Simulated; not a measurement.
Method: DFT PBE, scalar-relativistic, plane waves, PAW. Several structures of Ga2PdS2 were relaxed, and the powder pattern of one of them was computed from 10° to 70° in 2θ (λ = 1.5406 Å; lines under 1 % are left out).

Cu Kα1 powder pattern (kinematic, no thermal factors).
| 2θ (°) | relative intensity |
| --- | --- |
| 17.85 | 37 |
| 20.61 | 100 |
| 23.28 | 4 |
| 27.26 | 2 |
| 27.39 | 9 |
| 34.42 | 10 |
| 36.15 | 36 |
| 37.91 | 19 |
| 41.93 | 24 |
| 41.97 | 52 |
| 43.13 | 10 |
| 43.53 | 33 |
| 45.90 | 6 |
| 47.60 | 8 |
| 48.26 | 25 |
| 52.39 | 6 |
| 56.23 | 2 |
| 56.53 | 19 |
| 57.79 | 11 |
| 60.05 | 3 |
| 60.54 | 6 |
| 61.68 | 4 |
| 61.72 | 6 |
| 62.40 | 3 |
| 64.91 | 4 |
| 65.28 | 6 |
| 65.77 | 4 |
| 66.47 | 2 |

**Question.** Which structure gives it?
A.

```cif
data_structure
_symmetry_space_group_name_H-M 'P4/mbm'
_symmetry_Int_Tables_number 127
_cell_length_a 7.2633
_cell_length_b 7.2633
_cell_length_c 3.6383
_cell_angle_alpha 90.000
_cell_angle_beta 90.000
_cell_angle_gamma 90.000
_cell_volume 191.94
loop_
_atom_site_label
_atom_site_type_symbol
_atom_site_symmetry_multiplicity
_atom_site_Wyckoff_symbol
_atom_site_fract_x
_atom_site_fract_y
_atom_site_fract_z
_atom_site_occupancy
Ga1 Ga 4 h 0.12002 0.62002 0.50000 1
Pd1 Pd 2 a 0.00000 0.00000 0.00000 1
S1 S 4 g 0.25875 0.75875 0.00000 1
```

B.

```cif
data_structure
_symmetry_space_group_name_H-M 'P-1'
_symmetry_Int_Tables_number 2
_cell_length_a 3.5246
_cell_length_b 6.1050
_cell_length_c 9.9835
_cell_angle_alpha 90.265
_cell_angle_beta 90.513
_cell_angle_gamma 90.019
_cell_volume 214.81
loop_
_atom_site_label
_atom_site_type_symbol
_atom_site_symmetry_multiplicity
_atom_site_Wyckoff_symbol
_atom_site_fract_x
_atom_site_fract_y
_atom_site_fract_z
_atom_site_occupancy
Ga1 Ga 2 i 0.75240 0.41137 0.16072 1
Ga2 Ga 2 i 0.25343 0.94548 0.18329 1
Pd1 Pd 2 i 0.25226 0.22499 0.98214 1
S1 S 2 i 0.25542 0.27627 0.29944 1
S2 S 2 i 0.75624 0.75584 0.28688 1
```

C.

```cif
data_structure
_symmetry_space_group_name_H-M 'Amm2'
_symmetry_Int_Tables_number 38
_cell_length_a 4.3060
_cell_length_b 7.6347
_cell_length_c 6.5383
_cell_angle_alpha 90.000
_cell_angle_beta 90.000
_cell_angle_gamma 90.000
_cell_volume 214.95
loop_
_atom_site_label
_atom_site_type_symbol
_atom_site_symmetry_multiplicity
_atom_site_Wyckoff_symbol
_atom_site_fract_x
_atom_site_fract_y
_atom_site_fract_z
_atom_site_occupancy
Ga1 Ga 4 d 0.00000 0.79849 0.72774 1
Pd1 Pd 2 a 0.00000 0.00000 0.40986 1
S1 S 2 b 0.50000 0.00000 0.59520 1
S2 S 2 a 0.00000 0.00000 0.02545 1
```

D.

```cif
data_structure
_symmetry_space_group_name_H-M 'P-3m1'
_symmetry_Int_Tables_number 164
_cell_length_a 3.5100
_cell_length_b 3.5100
_cell_length_c 9.8803
_cell_angle_alpha 90.000
_cell_angle_beta 90.000
_cell_angle_gamma 120.000
_cell_volume 105.42
loop_
_atom_site_label
_atom_site_type_symbol
_atom_site_symmetry_multiplicity
_atom_site_Wyckoff_symbol
_atom_site_fract_x
_atom_site_fract_y
_atom_site_fract_z
_atom_site_occupancy
Ga1 Ga 2 d 0.33333 0.66667 0.82407 1
Pd1 Pd 1 a 0.00000 0.00000 0.00000 1
S1 S 2 c 0.00000 0.00000 0.70054 1
```

**Answer.** C. Its strongest line, at 2θ = 20.61°, has d = λ/(2 sin θ) = 4.306 Å and is the (1 0 0) reflection of the conventional Amm2 cell with a = 4.306 Å, b = 7.635 Å, c = 6.538 Å. The others have their strongest lines at 30.1° (A); 30.6° (B); 40.3° (D).

The cells needn't be stable.
